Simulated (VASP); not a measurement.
# ZrS2 in VASP: further runs

One slab, ZrS2, is run at these levels: PBE+D3(BJ); tasks: single point.

All numbers are computed with VASP 6.6.1; they aren't measurements. Logs are shortened: lines on timing, memory, paths and dates and some standing lists are left out, and cuts for length are marked.

### 1 Starting point

The cell holds a slab with vacuum, 3 atoms: a = 3.649 Å, b = 3.649 Å, c = 32.000 Å, α = 90.00°, β = 90.00°, γ = 120.00°.

The cell was built by a generator and needn't be a form met in nature.

### 2 Single point, PBE+D3(BJ)

Contents of INCAR:

```
SYSTEM = ZrS2
ALGO = Normal ; DIPOL = 0.5 0.5 0.500
EDIFF = 1E-6 ; ENCUT = 520
GGA = PE ; IDIPOL = 3
ISIF = 2 ; ISMEAR = 0
IVDW = 12 ; LASPH = .TRUE.
LCHARG = .FALSE. ; LDIPOL = .TRUE.
LREAL = .FALSE. ; LWAVE = .FALSE.
NBANDS = 19 ; NELM = 100
PREC = Accurate ; SIGMA = 0.02
```

Contents of KPOINTS:

```
k-points
0
G
  9 9 1
  0 0 0
```

Contents of POSCAR:

```
ZrS2
1.0
    3.6489751535      0.0000000000      0.0000000000
   -1.8244875767      3.1601051807      0.0000000000
    0.0000000000      0.0000000000     32.0000000000
Zr S
1 2
Direct
    0.0000000000      0.0000000000      0.5000000000
    0.3333333333      0.6666666667      0.5455814636
    0.6666666667      0.3333333333      0.4544185364
```

Potentials or basis: VASP PAW PBE potentials, release 64 (Zr_sv, S).

The run is started by

```console
> cat potpaw_PBE.64/Zr_sv/POTCAR potpaw_PBE.64/S/POTCAR > POTCAR
> mpirun -np 1 vasp_std > vasp.out
```

OUTCAR:

```text
SYSTEM = ZrS2
   EDIFF = 1E-6
   ENCUT = 520
   GGA = PE
   ISIF = 2
   ISMEAR = 0
   IVDW = 12
   LASPH = .TRUE.
   LREAL = .FALSE.
   NELM = 100
   PREC = Accurate
 IVDW          = 12

 ion  position               nearest neighbor table
   1  0.000  0.000  0.500-   2 2.56   3 2.56   2 2.56   3 2.56   3 2.56   2 2.56
   2  0.333  0.667  0.546-   1 2.56   1 2.56   1 2.56
   3  0.667  0.333  0.454-   1 2.56   1 2.56   1 2.56

  LATTYP: Found a hexagonal cell.
 ALAT       =     3.6489751535
 C/A-ratio  =     8.7695856107

  Lattice vectors:

 A1 = (   3.6489751535,   0.0000000000,   0.0000000000)
 A2 = (  -1.8244875767,   3.1601051807,   0.0000000000)
 A3 = (   0.0000000000,   0.0000000000,  32.0000000000)

Analysis of symmetry for initial positions (statically):
=====================================================================
 Subroutine PRICEL returns:
 Original cell was already a primitive cell.

 Routine SETGRP: Setting up the symmetry group for a
 hexagonal supercell.

 Subroutine GETGRP returns: Found 12 space group operations
 (whereof 12 operations were pure point group operations)
 out of a pool of 24 trial point group operations.

The static configuration has the point symmetry D_3d.

Analysis of symmetry for dynamics (positions and initial velocities):
=====================================================================
 Subroutine PRICEL returns:
 Original cell was already a primitive cell.

 Routine SETGRP: Setting up the symmetry group for a
 hexagonal supercell.

 Subroutine GETGRP returns: Found 12 space group operations
 (whereof 12 operations were pure point group operations)
 out of a pool of 24 trial point group operations.

The dynamic configuration has the point symmetry D_3d.

 Subroutine INISYM returns: Found 12 space group operations
 (whereof 12 operations are pure point group operations),
 and found     1 'primitive' translations

----------------------------------------------------------------------------------------

                                     Primitive cell

  volume of cell :     368.9966

  direct lattice vectors                    reciprocal lattice vectors
     3.648975153  0.000000000  0.000000000     0.274049550  0.158222582  0.000000000
    -1.824487577  3.160105181  0.000000000     0.000000000  0.316445163  0.000000000
     0.000000000  0.000000000 32.000000000     0.000000000  0.000000000  0.031250000

  length of vectors
     3.648975153  3.648975153 32.000000000     0.316445163  0.316445163  0.031250000

  position of ions in fractional coordinates (direct lattice)
     0.000000000  0.000000000  0.500000000
     0.333333333  0.666666667  0.545581464
     0.666666667  0.333333333  0.454418536

  ion indices of the primitive-cell ions
   primitive index   ion index
                 1           1
                 2           2
                 3           3

----------------------------------------------------------------------------------------

 KPOINTS: k-points

Automatic generation of k-mesh.
 Grid dimensions read from file:
 generate k-points for:    9    9    1

 Generating k-lattice:

  Cartesian coordinates                     Fractional coordinates (reciprocal lattice)
     0.030449950  0.017580287  0.000000000     0.111111111  0.000000000  0.000000000
     0.000000000  0.035160574  0.000000000     0.000000000  0.111111111  0.000000000
     0.000000000  0.000000000  0.031250000     0.000000000  0.000000000  1.000000000

  Length of vectors
     0.035160574  0.035160574  0.031250000

  Shift w.r.t. Gamma in fractional coordinates (k-lattice)
     0.000000000  0.000000000  0.000000000

 Subroutine IBZKPT returns following result:
 ===========================================

 Found     12 irreducible k-points:

 Following reciprocal coordinates:
            Coordinates               Weight
  0.000000  0.000000  0.000000      1.000000
  0.111111  0.000000  0.000000      6.000000
  0.222222  0.000000  0.000000      6.000000
  0.333333  0.000000  0.000000      6.000000
  0.444444  0.000000  0.000000      6.000000
  0.111111  0.111111  0.000000      6.000000
  0.222222  0.111111  0.000000     12.000000
  0.333333  0.111111  0.000000     12.000000
  0.444444  0.111111  0.000000      6.000000
  0.222222  0.222222  0.000000      6.000000
  0.333333  0.222222  0.000000     12.000000
  0.333333  0.333333  0.000000      2.000000
   k-points           NKPTS =     12   k-points in BZ     NKDIM =     12   number of bands    NBANDS=     19
   number of dos      NEDOS =    301   number of ions     NIONS =      3
   total plane-waves  NPLWV = 188160
   dimension x,y,z NGX =    28 NGY =   28 NGZ =  240
   dimension x,y,z NGXF=    56 NGYF=   56 NGZF=  480
   ions per type =               1   2
   NGX,Y,Z   is equivalent  to a cutoff of  12.76, 12.76, 12.47 a.u.
   NGXF,Y,Z  is equivalent  to a cutoff of  25.51, 25.51, 24.94 a.u.
 SYSTEM =  ZrS2
   PREC   = accura    normal or accurate (medium, high low for compatibility)
   ISTART =      0    job   : 0-new  1-cont  2-samecut
   ICHARG =      2    charge: 1-file 2-atom 10-const
   ISPIN  =      1    spin polarized calculation?
   LNONCOLLINEAR =      F non collinear calculations
   LSORBIT =      F    spin-orbit coupling
   LASPH  =      T    aspherical Exc in radial PAW
   ENCUT  =  520.0 eV  38.22 Ry    6.18 a.u.   6.78  6.78 59.50*2*pi/ulx,y,z
   NELM   =    100;   NELMIN=  2; NELMDL= -5     # of ELM steps
   EDIFF  = 0.1E-05   stopping-criterion for ELM
   LREAL  =      F    real-space projection
   EDIFFG = 0.1E-04   stopping-criterion for IOM
   NSW    =      0    number of steps for IOM
   IBRION =     -1    ionic relax: 0-MD 1-quasi-New 2-CG
   NFREE  =      0    steps in history (QN), initial steepest desc. (CG)
   ISIF   =      2    stress and relaxation
   ISYM   =      2    0-nonsym 1-usesym 2-fastsym
   POTIM  = 0.5000    time-step for ionic-motion
   TEBEG  =    0.0;   TEEND  =   0.0 temperature during run
   PSTRESS=    0.0 pullay stress
   NELECT =      24.0000    total number of electrons
   NUPDOWN=      -1.0000    fix difference up-down
   EMIN   =  10.00;   EMAX   =-10.00  energy-range for DOS
   EFERMI =   0.00;   METHOD = LEGACY
   ISMEAR =     0;   SIGMA  =   0.02  broadening in eV -4-tet -1-fermi 0-gaus
   EFERMI_NEDOS =   21; number of points for ismear=-14 and -15
   IALGO  =     38    algorithm
   IMIX   =      4    mixing-type and parameters
     AMIX     =   0.40;   BMIX     =  1.00
     AMIX_MAG =   1.60;   BMIX_MAG =  1.00
  volume/ion in A,a.u.               =     123.00       830.04
  Fermi-wavevector in a.u.,A,eV,Ry     =   0.658372  1.244142  5.897489  0.433453
  Thomas-Fermi vector in A             =   1.730173
   LORBIT       =      0    0 simple, 1 ext, 2 COOP (PROOUT), +10 PAW based schemes
   GGA     = PE    functional components
   LHFCALC =     F    Hartree Fock is set to
   AEXX    =    0.0000 exact exchange contribution
   IVDW    =    12    specifies the selected vdW correction
   LEPSILON=     F    determine dielectric tensor
   LRPA    =     F    only Hartree local field effects (RPA)
 non-spin polarized calculation
 Gauss-broadening in eV      SIGMA  =   0.02
  energy-cutoff  :      520.00
  volume of cell :      369.00
 maximum number of plane-waves:      9980
 NGX is ok and might be reduce to    28
   NGX = 13   NGY = 13   NGZ =119

 dipolmoment           0.000000      0.000000      0.000000 electrons x Angstroem

 number of electron      24.0000001 magnetization

 dipolmoment           0.000000      0.000000     -0.000000 electrons x Angstroem

 Free energy of the ion-electron system (eV)
  ---------------------------------------------------
  ext. energy  EPLUGINS =         0.00000000
  ---------------------------------------------------
  free energy    TOTEN  =       -21.42689577 eV

  energy without entropy =      -21.42689577  energy(sigma->0) =      -21.42689577

 E-fermi :  -4.2335     XC(G=0):  -2.0871

 val. band max:       -4.3792909357   @ k =   0.0000   0.0000   0.0000
 cond. band min:      -3.2534700171   @ k =   0.4444   0.0000   0.0000
 fundamental gap:      1.1258209186
 Fermi energy:        -4.2335164331

 k-point     1 :       0.0000    0.0000    0.0000
  band No.  band energies     occupation
      1     -53.2387      2.00000
      2     -31.3054      2.00000
      3     -31.1457      2.00000
      4     -31.1457      2.00000
      5     -16.8144      2.00000
      6     -15.6663      2.00000
[... 11 lines left out ...]
     18       1.1610      0.00000
     19       1.6243      0.00000

 k-point     2 :       0.1111    0.0000    0.0000
  band No.  band energies     occupation
      1     -53.2363      2.00000
      2     -31.2984      2.00000
      3     -31.1786      2.00000
      4     -31.1528      2.00000
      5     -16.6882      2.00000
      6     -15.6837      2.00000
[... 11 lines left out ...]
     18       1.5074      0.00000
     19       1.8689      0.00000

 k-point     3 :       0.2222    0.0000    0.0000
  band No.  band energies     occupation
      1     -53.2303      2.00000
      2     -31.2814      2.00000
      3     -31.2597      2.00000
      4     -31.1706      2.00000
      5     -16.3617      2.00000
      6     -15.7200      2.00000
[... 11 lines left out ...]
     18       2.2113      0.00000
     19       2.4693      0.00000

 k-point     4 :       0.3333    0.0000    0.0000
  band No.  band energies     occupation
      1     -53.2235      2.00000
      2     -31.3530      2.00000
      3     -31.2589      2.00000
      4     -31.1907      2.00000
      5     -16.0385      2.00000
      6     -15.6773      2.00000
[... 143 lines left out ...]
     18       3.4746      0.00000
     19       3.5421      0.00000

 k-point    11 :       0.3333    0.2222    0.0000
  band No.  band energies     occupation
      1     -53.2170      2.00000
      2     -31.3759      2.00000
      3     -31.2727      2.00000
      4     -31.2398      2.00000
      5     -15.7708      2.00000
      6     -15.5712      2.00000
[... 11 lines left out ...]
     18       3.5571      0.00000
     19       3.9655      0.00000

 k-point    12 :       0.3333    0.3333    0.0000
  band No.  band energies     occupation
      1     -53.2159      2.00000
      2     -31.3339      2.00000
      3     -31.3339      2.00000
      4     -31.2367      2.00000
      5     -15.6365      2.00000
      6     -15.6365      2.00000
[... 11 lines left out ...]
     18       4.2334      0.00000
     19       4.7156      0.00000

------------------------ aborting loop because EDIFF is reached ----------------------------------------

 vacuum level on the upper side and lower side of the slab       (xc-potential included)        -0.006        -0.006

 Edisp (eV)   -0.73652

 E8    (eV) :    -0.3343

  FORCE on cell =-STRESS in cart. coord.  units (eV):
  Direction    XX          YY          ZZ          XY          YZ          ZX
  --------------------------------------------------------------------------------------
  -------------------------------------------------------------------------------------
  Total      -0.03416    -0.03416    -0.01376    -0.00000     0.00000    -0.00000
  in kB      -0.14833    -0.14833    -0.05974    -0.00000     0.00000    -0.00000
  external pressure =       -0.12 kB  Pullay stress =        0.00 kB

 VOLUME and BASIS-vectors are now :
 -----------------------------------------------------------------------------
  energy-cutoff  :      520.00
  volume of cell :      369.00
      direct lattice vectors                 reciprocal lattice vectors
     3.648975153  0.000000000  0.000000000     0.274049550  0.158222582  0.000000000
    -1.824487577  3.160105181  0.000000000     0.000000000  0.316445163  0.000000000
     0.000000000  0.000000000 32.000000000     0.000000000  0.000000000  0.031250000

 POSITION                                       TOTAL-FORCE (eV/Angst)
 -----------------------------------------------------------------------------------
      0.00000      0.00000     16.00000         0.000000      0.000000      0.000000
     -0.00000      2.10674     17.45861        -0.000000      0.000000      0.004321
      1.82449      1.05337     14.54139        -0.000000     -0.000000     -0.004321
 -----------------------------------------------------------------------------------
    total drift:                                0.000000      0.000000     -0.000000

  FREE ENERGIE OF THE ION-ELECTRON SYSTEM (eV)
  ---------------------------------------------------
  free  energy   TOTEN  =       -22.1634196867 eV

  energy  without entropy=      -22.1634196867  energy(sigma->0) =      -22.16341969

 vacuum level on the upper side and lower side of the slab         2.007         2.007
```

Wall time 69 s (1 thread of Intel Xeon 6975P-C (Granite Rapids), shared host); peak memory 0.49 GiB.

Results:

| Property | Result |
| --- | --- |
| Free energy | -22.1634 eV |
| Largest force | 0.004 eV/Å |
| Band gap on the k mesh | 1.13 eV, indirect (least direct gap 1.69 eV) |
| Dispersion energy per atom | -0.246 eV |

Forces on the atoms (eV/Å):
```
Zr   0.000  0.000  0.000
S    0.000  0.000  0.004
S    0.000  0.000 -0.004
```

[end of part 1 of 2]
